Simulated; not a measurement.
**SnS at a changed volume — field gradients at the nuclei**

The cell is a structure deposited in the COD, relaxed with PBE at fixed cell and then changed (volume scaled by 0.98, ions relaxed).

```
Sn S
1.0
    11.24402    0.00000    0.00000
     0.00000    4.02282    0.00000
     0.00000    0.00000    4.21353
Sn S
4 4
Direct
  0.11915 0.25000 0.10821
  0.38085 0.75000 0.60821
  0.61915 0.25000 0.39179
  0.88085 0.75000 0.89179
  0.85197 0.25000 0.47337
  0.64803 0.75000 0.97337
  0.35197 0.25000 0.02663
  0.14803 0.75000 0.52663
```

Sites (sets of like atoms) are named by element and the number of their first atom in this list.

Method: Kohn–Sham DFT, PBE, plane waves and PAW, scalar-relativistic, 420 eV cutoff, Γ-centred 4×11×10 k-points, Fermi–Dirac smearing 0.02 eV.

C_Q = eQV_zz/h, which is 24.18 MHz for Q = 1 b and V_zz = 10²¹ V/m²; η = (V_xx − V_yy)/V_zz. Directions are in the Cartesian axes of the cell vectors above, for the atom listed; none is given where the gradient is under 0.02 or η is above 0.95.

(1) Give the quadrupolar parameters of the distinct sites.

Results:

(1) 

```csv
site,first atom,first shell,V_zz (10²¹ V/m²),η,"direction of V_zz (x, y, z)"
Sn,1,3 S at 2.64–2.69 Å; also 2 S at 3.19 Å,-11.01,0.31,0.88 0.00 0.47
S,5,3 Sn at 2.64–2.69 Å; also 2 Sn at 3.19 Å,-2.73,0.06,0.75 0.00 -0.66
```

Without spin–orbit coupling (the program notes it for Sn) the gradients can shift by some per cent, and by up to a factor of two, as the program warns.

Run time: the run behind this (8 atoms in its input) took 1.9 min (wall time) on one thread of Intel Xeon Platinum 8488C (Sapphire Rapids), with a peak memory of 1.1 GiB. The command was `dft run input.yaml --threads 1 --pin off --max-ram 3072MiB --backend cpu --events-out ev --progress --plain --runs-dir out`. The host was shared, and the program was a development build.
